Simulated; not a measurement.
Level of theory: DFT PBE, scalar-relativistic, plane waves, PAW. Settings: cutoff 420 eV, Γ-centred meshes spaced at most about 0.3 Å⁻¹, and about 0.25 Å⁻¹ or finer for metals (2π included), Gaussian smearing. No spin polarisation in the final relaxations.

All energies are static (0 K, no zero-point motion).

Compare these two cells of TaAgC, each relaxed at this level.

1.

```xyz
6
Lattice="5.3963 0.0000 0.0000 0.0000 3.0083 0.0000 0.0000 0.0000 5.3551" Properties=species:S:1:pos:R:3 pbc="T T T"
Ta    4.0472    1.5041    3.3800
Ta    1.3491    1.5041    1.9751
Ag    4.0472    0.0000    0.5657
Ag    1.3491    0.0000    4.7893
C     0.0000    0.0000    2.6775
C     2.6982    0.0000    2.6775
```

2.

```xyz
6
Lattice="3.2455 0.0000 0.0000 -1.6228 2.8107 0.0000 0.0000 0.0000 9.8444" Properties=species:S:1:pos:R:3 pbc="T T T"
Ta    0.0000    0.0000    4.5998
Ta    0.0000    0.0000    9.5220
Ag    1.6228    0.9369    6.9560
Ag    0.0000    1.8738    2.0338
C     1.6228    0.9369    3.7583
C     0.0000    1.8738    8.6804
```

Question: Which is lower in energy, and by how much?

Answer: Cell 1 is lower, by 242 meV/atom. Cell 1 has space group Pmma (No. 51), 14.5 Å³/atom and no gap on its mesh; cell 2 has space group P6_3mc (No. 186), 15.0 Å³/atom and a gap of 0.23 eV. Counting C atoms around Ag and Ta (those within 1.25 times the shortest such distance or 1.15 times the sum of covalent radii, 1.27 where that leaves under three), cell 1 has Ta 4, Ag 2 and cell 2 has Ta 3, Ag 3. The denser one is the lower, and pressure would at first widen the difference. Even the lower one lies +0.05 eV/atom against the reference forms of the elements (uncorrected), so neither is stable at this level. Both come from invented guesses. A third cell relaxed alike, in P4/nmm, lies 6 meV/atom below the lower of the two.

Spin–orbit coupling, which can matter for Ta, is left out. Kohn–Sham gaps at this level usually fall short of measured ones. Cells relaxed within their symmetry can be saddle points.

Run times: 3 of the runs behind this (PBE cell relaxation; inputs of 6 atoms) needed 27 to 93 s of wall time each, on one thread of Intel Xeon 6975P-C (Granite Rapids). Launch command: `dft run input.yaml --threads 1 --pin off --max-ram 2560MiB --backend cpu --events-out ev --progress --plain --runs-dir out`. The hosts were shared, and the program was a development build.
